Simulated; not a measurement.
# Puckered SnTe bilayer (AB) in a perpendicular field

Aim: how the puckered SnTe bilayer (AB) screens a field along its normal, and what the field does to its bands. A positive field points along +c.

Method: plane-wave DFT, LDA, built-in PAW, in the first sound run; inputs show where later runs differ.

### Step 1. Starting point

The cell holds 8 atoms: 4 Sn and 4 Te. Cell: a = 4.570 Å, b = 4.550 Å, c = 48.962 Å, α = 90.0°, β = 90.0°, γ = 90.0°. Regions: layer 1: puckered SnTe, 4 atoms (2 Sn and 2 Te); layer 2: puckered SnTe, 4 atoms (2 Sn and 2 Te). Vacuum lies along c.

### Step 2. Relaxation

The starting cell is a guess, so the in-plane lattice and the atoms are relaxed first, with the slab cut off from its images along the normal.

Input file input.yaml:

```yaml
crystal:
  lattice:
    - [4.57, 0.0, 0.0]
    - [0.0, 4.55, 0.0]
    - [0.0, 0.0, 48.9616000003]
  atoms:
    - { symbol: Sn, position: [0.06, 0.0, 0.4084833829] }
    - { symbol: Te, position: [0.44, 0.5, 0.4105257998] }
    - { symbol: Te, position: [0.94, 0.0, 0.4673213294] }
    - { symbol: Sn, position: [0.56, 0.5, 0.4693637463] }
    - { symbol: Sn, position: [0.06, 0.5, 0.5306362537] }
    - { symbol: Te, position: [0.44, 0.0, 0.5326786706] }
    - { symbol: Te, position: [0.94, 0.5, 0.5894742002] }
    - { symbol: Sn, position: [0.56, 0.0, 0.5915166171] }
  periodic: [true, true, false]
kpoints:
  mp_grid: { grid: [8, 8, 1] }
hamiltonian:
  xc: lda
scf:
  occupations: { method: fermi_dirac, width: 0.05 }
  convergence: { dr2_threshold: 1.0e-09 }
relax:
  f_tol: 0.004
  max_steps: 90
  cell: {}
output:
  write_potential: true
  write_density: true
  volumetric_format: npy
```

On the command line:

```sh
$ dft run input.yaml --threads 4 --pin off --max-ram 12288MiB --backend cpu --events-out ev --progress --plain --runs-dir out
```

Numbers of over 12 decimals in the logs are rounded to 6 here.

Log:

```text
Warning: relax.cell: scf.convergence.dr2_threshold = 1e-9 eV is looser than the 2.225051285e-10 eV advised for a relaxation that steers and ends on the stress (1e-10 eV for each atom of the cell: 8, times the square of relax.cell.stress_2d_tol = 0.05 N/m over 19.0 Å (the atoms' height at the walk's start and 5 Å past either face), 2.637e-2 GPa, over a crystal's default 0.05). What an SCF threshold leaves in a stress goes as its square root, and in the free energy as the threshold itself, and one threshold admits the most on a small cell: [figures from the program's tests cut] Set scf.convergence.dr2_threshold to 2.225051285e-10 eV or tighter. [rest of the remark cut]
Engine: dft, aarch64-unknown-linux-gnu
Pseudopotentials: kind: paw
Pseudopotential: Sn, paw, valence charge 14, recommended cutoff 420 eV (normal), Sn.paw
Pseudopotential: Te, paw, valence charge 16, recommended cutoff 420 eV (normal), Te.paw
Functional definition: SPW92
  exchange = slater_x
  correlation = pw_c
Crystal: 8 atoms, lattice volume = 1018.083 Å³
Basis set: ecut = 420 eV, 19891 PW (Γ)
Bands: 72, of which v1, the nominal top of the filled ones, is band 60 counted from 1 (59 counted from 0)
Symmetry: 4 space group operations
Space group: Pmc21 (ITA 26), of the structure as read, at distance tolerance 1.0e-4 Å
k-points: 25 of 64 (time reversal used)
Non-local potential: Sn, projectors of the file, l = 0: 2, l = 1: 2, l = 2: 2, l = 3: 2
Non-local potential: Te, projectors of the file, l = 0: 2, l = 1: 2, l = 2: 2, l = 3: 2
PAW form: soft (Blöchl's): semilocal exchange-correlation on the pseudo side does not see the compensation charge
PAW frozen core: Sn, regenerated for the run's functional, and the local potential with it (the file was generated under x = pbe(κ = 0.804, μ = 0.219515), c = pbe(β = 0.066725))
PAW frozen core: Te, regenerated for the run's functional, and the local potential with it (the file was generated under x = pbe(κ = 0.804, μ = 0.219515), c = pbe(β = 0.066725))
PAW one-centre angular grid: Sn, 590 points (default); XC on 64 Gauss nodes
PAW one-centre angular grid: Te, 590 points (default); XC on 64 Gauss nodes
Initial density: superposition of atomic densities (neutral atoms: chi_scale 0, normalization atom), corrected by the library's trained network
Initial wavefunctions: pseudopotential atomic-orbital guess
Functional: x = slater, c = lda
SCF iter   1: F=—  HF=-50827.833161 eV  |F-HF|=—  |Δ(HF+E_count)|=         —  Δρ=2.73e-3  dr2=5.98e-2  ethr=1.77e-3  ⟨swp⟩=15.2  Hψ=11026  notcnv=0  defer=20
preconditioner: auto → Resta (q_TF=auto, 1.910 Å⁻¹)  ε∞=1.9  [insulator: Δε(μ)=1.082 eV  Ē_g=7.883 eV  σ=0.050 eV  W_gap=1.00  n_scr=112 (ndim 8)  ℏωp=7.4 eV  f_vac=0.730  D(μ)=0.00/eV (n_scr^D=0)  ε∞_Penn≈1.9  vacuum switching on, ρ_ref=4.5e-3 e/Å³]
SCF iter   2: F=—  HF=-50827.820894 eV  |F-HF|=—  |Δ(HF+E_count)|=   1.23e-2  Δρ=1.20e-3  dr2=5.97e-2  ethr=4.98e-5  ⟨swp⟩=3.8  Hψ=3834  notcnv=0  defer=102
SCF iter   3: F=—  HF=-50827.821209 eV  |F-HF|=—  |Δ(HF+E_count)|=   3.16e-4  Δρ=8.50e-4  dr2=6.98e-2  ethr=4.97e-5  ⟨swp⟩=3.1  Hψ=2387  notcnv=0  defer=102
SCF iter   4: F=—  HF=-50827.814079 eV  |F-HF|=—  |Δ(HF+E_count)|=   7.13e-3  Δρ=2.31e-4  dr2=4.46e-4  ethr=4.97e-5  ⟨swp⟩=2.7  Hψ=2259  notcnv=0  defer=102
SCF iter   5: F=—  HF=-50827.814006 eV  |F-HF|=—  |Δ(HF+E_count)|=   7.33e-5  Δρ=6.71e-5  dr2=6.04e-5  ethr=3.72e-7  ⟨swp⟩=4.2  Hψ=4376  notcnv=0  defer=102
SCF iter   6: F=—  HF=-50827.813999 eV  |F-HF|=—  |Δ(HF+E_count)|=   6.99e-6  Δρ=1.87e-5  dr2=3.60e-6  ethr=5.03e-8  ⟨swp⟩=2.8  Hψ=3284  notcnv=0  defer=102
SCF iter   7: F=—  HF=-50827.814055 eV  |F-HF|=—  |Δ(HF+E_count)|=   5.64e-5  Δρ=7.02e-6  dr2=6.72e-7  ethr=3.00e-9  ⟨swp⟩=3.4  Hψ=3784  notcnv=0  defer=102
SCF iter   8: F=—  HF=-50827.814056 eV  |F-HF|=—  |Δ(HF+E_count)|=   4.22e-7  Δρ=2.43e-6  dr2=1.10e-7  ethr=5.60e-10  ⟨swp⟩=3.1  Hψ=3450  notcnv=0  defer=102
SCF iter   9: F=—  HF=-50827.814056 eV  |F-HF|=—  |Δ(HF+E_count)|=   1.44e-8  Δρ=5.54e-7  dr2=5.00e-9  ethr=9.18e-11  ⟨swp⟩=3.0  Hψ=3502  notcnv=0  defer=102
SCF iter  10: F=-50827.814056 eV  HF=-50827.814056 eV  |F-HF|=2.69e-10  |Δ(HF+E_count)|=   2.59e-9  Δρ=2.14e-7  dr2=6.42e-10  ethr=1.00e-12  ⟨swp⟩=12.6  Hψ=13429  notcnv=0
SCF 1 converged in 10 iterations: F = -50827.814056 eV  dr2 = 6.42e-10
  greatest PAW one-centre occupation: 0.999 electrons in one spin orbital (limit 2), on the Te atom at site 2 (counted from 0), in its partial waves of l = 2
relax step   1: F+E_penalty+E_count = -50827.81405559 eV  Δ(F+E_penalty+E_count) = +0.000e0 eV  max|allowed force component| = 8.504e-1 eV/Å  Δτ_max = 0.0000 Å  P = +1.502 N/m  Ω = 1018.083 Å³  fix = [c, alpha, beta]  reactions: c +0.000 N/m  (10 SCF iters, accepted)
Crystal: 8 atoms, lattice volume = 995.134 Å³
Basis set: ecut = 420 eV, 19531 PW (Γ)
Initial density: handed on by an earlier stage of this run
Initial wavefunctions: those handed on with the density
iter 1 solved again at ethr=1.20e-4 eV; its pass at ethr=3.10e-3 eV (dr2=1.45e-1 eV) is discarded
SCF iter   1: F=—  HF=-50828.284431 eV  |F-HF|=—  |Δ(HF+E_count)|=         —  Δρ=3.41e-3  dr2=1.47e-1  ethr=1.20e-4  ⟨swp⟩=4.2  Hψ=11354  notcnv=0  defer=1
preconditioner: auto → Resta (q_TF=auto, 1.918 Å⁻¹)  ε∞=1.9  [insulator: Δε(μ)=0.519 eV  Ē_g=7.844 eV  σ=0.050 eV  W_gap=0.99  n_scr=112 (ndim 8)  ℏωp=7.4 eV  f_vac=0.734  D(μ)=0.01/eV (n_scr^D=0)  ε∞_Penn≈1.9  vacuum switching on, ρ_ref=4.5e-3 e/Å³]
SCF iter   2: F=—  HF=-50828.243882 eV  |F-HF|=—  |Δ(HF+E_count)|=   4.05e-2  Δρ=1.49e-3  dr2=1.90e-2  ethr=1.20e-4  ⟨swp⟩=3.6  Hψ=3417  notcnv=0
SCF iter   3: F=—  HF=-50828.239740 eV  |F-HF|=—  |Δ(HF+E_count)|=   4.14e-3  Δρ=5.18e-4  dr2=3.55e-3  ethr=1.58e-5  ⟨swp⟩=3.2  Hψ=3252  notcnv=0
SCF iter   4: F=—  HF=-50828.239233 eV  |F-HF|=—  |Δ(HF+E_count)|=   5.07e-4  Δρ=1.12e-4  dr2=1.57e-4  ethr=2.96e-6  ⟨swp⟩=3.6  Hψ=3480  notcnv=0
SCF iter   5: F=—  HF=-50828.239241 eV  |F-HF|=—  |Δ(HF+E_count)|=   7.25e-6  Δρ=4.82e-5  dr2=1.64e-4  ethr=1.31e-7  ⟨swp⟩=3.8  Hψ=4392  notcnv=0
SCF iter   6: F=—  HF=-50828.239241 eV  |F-HF|=—  |Δ(HF+E_count)|=   4.59e-7  Δρ=3.11e-5  dr2=1.41e-4  ethr=1.31e-7  ⟨swp⟩=2.1  Hψ=2096  notcnv=0
SCF iter   7: F=—  HF=-50828.239229 eV  |F-HF|=—  |Δ(HF+E_count)|=   1.20e-5  Δρ=1.48e-5  dr2=2.80e-5  ethr=1.18e-7  ⟨swp⟩=1.6  Hψ=1934  notcnv=0
SCF iter   8: F=—  HF=-50828.239230 eV  |F-HF|=—  |Δ(HF+E_count)|=   5.95e-7  Δρ=3.41e-6  dr2=8.80e-7  ethr=2.34e-8  ⟨swp⟩=2.6  Hψ=2122  notcnv=0
[...]
relax step   8: F+E_penalty+E_count = -50828.31301316 eV  Δ(F+E_penalty+E_count) = -8.080e-4 eV  max|allowed force component| = 1.605e-3 eV/Å  Δτ_max = 0.0186 Å  P = +0.017 N/m  Ω = 968.147 Å³  energy of the carried Pulay correction = +2.701e-3 eV  fix = [c, alpha, beta]  reactions: c +0.000 N/m  (9 SCF iters, accepted)
relax step   9: F+E_penalty+E_count = -50828.31300501 eV  Δ(F+E_penalty+E_count) = +8.147e-6 eV  max|allowed force component| = 7.202e-3 eV/Å  Δτ_max = 0.0052 Å  P = +0.008 N/m  Ω = 968.591 Å³  energy of the carried Pulay correction = +2.676e-3 eV  fix = [c, alpha, beta]  reactions: c +0.000 N/m  (7 SCF iters, accepted)
relax step  10: F+E_penalty+E_count = -50828.31299221 eV  Δ(F+E_penalty+E_count) = +1.280e-5 eV  max|allowed force component| = 3.441e-3 eV/Å  Δτ_max = 0.0046 Å  P = -0.009 N/m  Ω = 968.321 Å³  energy of the carried Pulay correction = +2.691e-3 eV  fix = [c, alpha, beta]  reactions: c +0.000 N/m  (7 SCF iters, accepted)
relax step  11: F+E_penalty+E_count = -50828.31300643 eV  Δ(F+E_penalty+E_count) = -1.422e-5 eV  max|allowed force component| = 5.566e-3 eV/Å  Δτ_max = 0.0048 Å  P = -0.013 N/m  Ω = 968.776 Å³  energy of the carried Pulay correction = +2.666e-3 eV  fix = [c, alpha, beta]  reactions: c +0.000 N/m  (7 SCF iters, accepted)
relax step  12: F+E_penalty+E_count = -50828.31303763 eV  Δ(F+E_penalty+E_count) = -3.120e-5 eV  max|allowed force component| = 2.118e-4 eV/Å  Δτ_max = 0.0021 Å  P = -0.000 N/m  Ω = 968.527 Å³  energy of the carried Pulay correction = +2.680e-3 eV  fix = [c, alpha, beta]  reactions: c +0.000 N/m  (6 SCF iters, accepted)
Initial wavefunctions: pseudopotential atomic-orbital guess (no wavefunctions were taken with the density)
iter 1 solved again at ethr=2.13e-6 eV; its pass at ethr=3.10e-3 eV (dr2=2.55e-3 eV) is discarded
SCF iter   1: F=—  HF=-50828.310786 eV  |F-HF|=—  |Δ(HF+E_count)|=         —  Δρ=2.54e-5  dr2=9.58e-7  ethr=2.13e-6  ⟨swp⟩=5.4  Hψ=16994  notcnv=0
eigensolver tolerance schedule: the retry pair's looser diagonalisation over-reported the residual by 2663.76 of it (diagonalisation noise at an unbounded share of the residual, at the tolerance the schedule requests for it); recorded, not acted on — ethr = c·dr2/N_el stays at c = 1.0e-1
SCF iter   2: F=—  HF=-50828.310732 eV  |F-HF|=—  |Δ(HF+E_count)|=   5.36e-5  Δρ=1.23e-5  dr2=2.69e-7  ethr=7.98e-10  ⟨swp⟩=5.3  Hψ=5598  notcnv=0
SCF iter   3: F=—  HF=-50828.310732 eV  |F-HF|=—  |Δ(HF+E_count)|=   7.62e-8  Δρ=2.89e-6  dr2=1.28e-7  ethr=2.25e-10  ⟨swp⟩=3.8  Hψ=3796  notcnv=0
SCF iter   4: F=—  HF=-50828.310732 eV  |F-HF|=—  |Δ(HF+E_count)|=   1.18e-8  Δρ=1.52e-6  dr2=3.05e-7  ethr=1.07e-10  ⟨swp⟩=3.6  Hψ=3715  notcnv=0
SCF iter   5: F=—  HF=-50828.310732 eV  |F-HF|=—  |Δ(HF+E_count)|=   2.41e-8  Δρ=6.05e-7  dr2=1.46e-8  ethr=1.07e-10  ⟨swp⟩=2.0  Hψ=2087  notcnv=0
SCF iter   6: F=—  HF=-50828.310732 eV  |F-HF|=—  |Δ(HF+E_count)|=   1.71e-9  Δρ=1.90e-7  dr2=1.43e-9  ethr=1.21e-11  ⟨swp⟩=2.1  Hψ=2458  notcnv=0
SCF iter   7: F=-50828.310732 eV  HF=-50828.310732 eV  |F-HF|=2.91e-10  |Δ(HF+E_count)|=  4.29e-10  Δρ=4.17e-8  dr2=2.32e-11  ethr=1.00e-12  ⟨swp⟩=17.2  Hψ=13538  notcnv=0
SCF 13 converged in 7 iterations: F = -50828.310732 eV  dr2 = 2.32e-11
relax step  13: F+E_penalty+E_count = -50828.31073192 eV  Δ(F+E_penalty+E_count) = +2.306e-3 eV  max|allowed force component| = 2.950e-4 eV/Å  Δτ_max = 0.0000 Å  P = -0.009 N/m  Ω = 968.527 Å³  fix = [c, alpha, beta]  reactions: c +0.000 N/m  stress off target by 9.94e-3 N/m on what of the cell is left free  SCF on the basis re-selected at this cell (its energy is not comparable with the rows above)  (7 SCF iters)
basis re-selected at this cell: Δ(F+E_penalty+E_count) = +2.306e-3 eV, ΔP = -0.009 N/m vs the last step (what re-selecting the basis moved, of the pressure what is left beyond the Pulay correction that the steps carried, after the strain that the cell walked since its last selection, with what the two solves' SCF thresholds leave and, on support functions, any second-order correction that the steps lacked; it is no measure of the basis error at this ecutwfc). The dense FFT grid was sized anew with the basis: this SCF ran on 30×30×360 points, the steps before it on 32×32×360, so part of this shift can come from that change (see relax.cell in the input reference). [rest of the remark cut]
WARN: The output density's exchange-correlation potential varies sharply where the density is thin. Do not read a vacuum level from v_tot or v_xc, or from such a field of the output density. On a cell that repeats whose density bears no net charge and no dipole along the vacuum's axis use v_es (v_loc + v_h of the components); under efield.dipole_correction with no amplitude use v_es + v_field, which holds any externa [...]
SCF converged after 7 iterations
Free energy (F): -50828.310732 eV
Harris-Foulkes:  -50828.310732 eV  (|F-HF|=2.91e-10)
Internal energy: -50828.310004 eV  (E = F + TS)
E sigma→0 (E₀):  -50828.310368 eV
Entropy (-TS):   -0.000728 eV (-0.091 meV/atom)
Fermi energy:    -4.039558 eV
--- Per-component energies (eV) ---
  E_band       = -3044.838145
  E_kinetic    = 1476.680856
  E_local      = -559095.929121  (includes V_loc(G=0)·N_el)
  E_nonlocal   = -1332.105217
  E_hartree    = 279828.393233
  E_xc         = -2015.150364
  E_vxc        = -817.471157  (∫ρ·V_xc dr)
  E_paw        = -34008.623456  (= ΣΔE_a)
  E_vpaw       = -2932.800576  (= ΣTr[D̂ρ^β])
  E_aug_tail   = -0.000774  (compensation charges beyond the density's cutoff)
  E_ewald      = 264314.010601
  E_core_change = 4.414238  (= ΣΔE_core)
  E_smearing   = -0.000728  (= −TS)
  E_closure    = -0.000000  (closes the sum)
  Σ components = -50828.310732   (vs F -50828.310732, Δ=0.00e0)
--- Forces (eV/Å), atoms counted from 1 ---
  atom   1  Sn    -0.00012390     0.00000000    -0.00014552
  atom   2  Te     0.00028433     0.00000000    -0.00002056
  atom   3  Te     0.00013825     0.00000000     0.00014772
  atom   4  Sn    -0.00029381     0.00000000    -0.00005692
  atom   5  Sn    -0.00029381     0.00000000     0.00005692
  atom   6  Te     0.00013825     0.00000000    -0.00014772
  atom   7  Te     0.00028433     0.00000000     0.00002056
  atom   8  Sn    -0.00012390     0.00000000     0.00014552
  max |Σ_I F_I| component: 9.75e-6 eV/Å
--- 2D stress c σ (N/m, compression-positive) ---
       -0.008693       0.000000       0.000000
        0.000000      -0.009940       0.000000
        0.000000       0.000000       0.000000
  P = ½ c Tr σ = -0.0093 N/m
--- Band table (eV; the first three rows and the last of 25) ---
  k-point 0: bands = [... 56 lower, -6.1734, -6.0768, -5.4067, -4.9983, -3.5530, -2.1269, -1.6356, -1.5982, ... 8 higher]
  k-point 1: bands = [... 56 lower, -6.0242, -5.8925, -5.3715, -4.9678, -3.6315, -2.0295, -1.5961, -1.4203, ... 8 higher]
  k-point 2: bands = [... 56 lower, -5.6495, -5.5925, -5.0228, -4.8761, -3.6816, -2.7551, -2.6196, -2.4444, ... 8 higher]
  k-point 24: bands = [... 56 lower, -6.2452, -6.2452, -6.2310, -6.2310, -2.0198, -2.0198, -1.7960, -1.7960, ... 8 higher]
  the weakly bound empty levels are not read free of the cell's end (no_gap_told)
--- Relaxed structure (12 steps of the walk, 10 accepted, 1 SCFs on fresh bases) ---
  F+E_penalty+E_count = -50828.31073192 eV   max|allowed force component| = 2.950e-4 eV/Å   (the final SCF, on the basis selected at the relaxed cell)
  cell:  # Å, volume = 968.5270 Å³
    - [4.484262, 0.0, 0.0]
    - [0.0, 4.411285, 0.0]
    - [0.0, 0.0, 48.9616000003]
  atoms:
    - { symbol: Sn, position: [0.013367, 0, 0.410214] }
    - { symbol: Te, position: [0.488183, 0.5, 0.408239] }
    - { symbol: Te, position: [0.987300, 0, 0.468739] }
    - { symbol: Sn, position: [0.511150, 0.5, 0.467346] }
    - { symbol: Sn, position: [0.011150, 0.5, 0.532654] }
    - { symbol: Te, position: [0.487300, 0, 0.531261] }
    - { symbol: Te, position: [0.988183, 0.5, 0.591761] }
    - { symbol: Sn, position: [0.513367, 0, 0.589786] }
```

Wall time 13 min (4 threads of Arm Neoverse V1, shared host); peak memory 2.2 GiB.

Step by step:

| step | energy less that of the first step (eV) | largest force component (eV/Å) | volume (Å³) |
| --- | --- | --- | --- |
| 1 | 0.0000 | 0.8504 | 1018.08 |
| 2 | -0.4252 | 0.2986 | 995.13 |
| 3 | -0.4682 | 0.1472 | 977.59 |
| 4 | -0.4519 | 0.1706 | 965.74 |
| 5 | -0.4882 | 0.1130 | 976.86 |
| 6 | -0.4981 | 0.0171 | 966.81 |
| 7 | -0.4935 | 0.0881 | 970.62 |
| 8 | -0.4990 | 0.0016 | 968.15 |
| 9 | -0.4989 | 0.0072 | 968.59 |
| 10 | -0.4989 | 0.0034 | 968.32 |
| 11 | -0.4989 | 0.0056 | 968.78 |
| 12 | -0.4990 | 0.0002 | 968.53 |
| 13* | -0.4967 | 0.0003 | 968.53 |

Relaxation steps marked * repeat the geometry before them on a plane-wave basis chosen anew for their cell, so energy and pressure can jump there. Relaxation steps 4, 7 were tried and not accepted.

The run keeps the 4 symmetry operations that it works with, so distortions that break them were not tested.

| cell as run | before | after | change |
| --- | --- | --- | --- |
| a (Å) | 4.570 | 4.484 | -1.9 % |
| b (Å) | 4.550 | 4.411 | -3.0 % |

The atoms that moved most (Å, along periodic axes as changes of fractional coordinates times the final cell, across vacuum about the mean position):

| atom | dx | dy | dz | length |
| --- | --- | --- | --- | --- |
| Te2 | 0.216 | 0.000 | -0.112 | 0.243 |
| Te7 | 0.216 | 0.000 | 0.112 | 0.243 |
| Sn5 | -0.219 | 0.000 | 0.099 | 0.240 |
| Sn4 | -0.219 | 0.000 | -0.099 | 0.240 |
| Sn1 | -0.209 | 0.000 | 0.085 | 0.226 |
| Sn8 | -0.209 | 0.000 | -0.085 | 0.226 |
| Te6 | 0.212 | 0.000 | -0.069 | 0.223 |
| Te3 | 0.212 | 0.000 | 0.069 | 0.223 |

Final coordinates:

```cif
data_structure
_symmetry_space_group_name_H-M 'P 1'
_symmetry_Int_Tables_number 1
_cell_length_a 4.4843
_cell_length_b 4.4113
_cell_length_c 48.9616
_cell_angle_alpha 90.000
_cell_angle_beta 90.000
_cell_angle_gamma 90.000
_cell_volume 968.53
loop_
_atom_site_label
_atom_site_type_symbol
_atom_site_fract_x
_atom_site_fract_y
_atom_site_fract_z
_atom_site_occupancy
Sn1 Sn 0.01337 0.00000 0.41021 1
Te2 Te 0.48818 0.50000 0.40824 1
Te3 Te 0.98730 0.00000 0.46874 1
Sn4 Sn 0.51115 0.50000 0.46735 1
Sn5 Sn 0.01115 0.50000 0.53265 1
Te6 Te 0.48730 0.00000 0.53126 1
Te7 Te 0.98818 0.50000 0.59176 1
Sn8 Sn 0.51337 0.00000 0.58979 1
```

Numbers from this step:

- energy at zero smearing: -50828.3104 eV

The lattice constant a goes from 4.570 to 4.484 Å.

(Continued in part 2 of 4.)

[Logs are printed without paths, hosts, clocks, repeated set-up lines and the standing remarks that a program may print on its own settings, such as how far it seeks lower states.]

[Hosts, paths, dates, database ids (printed as entryN), source tags and the programs' standing remarks are cut or masked in the printed files.]

[Maps of the electrostatic potential energy from the program leave out the sawtooth potential of an applied field or a dipole correction, so their vacuum need not be flat; planar profiles and work functions include it.]
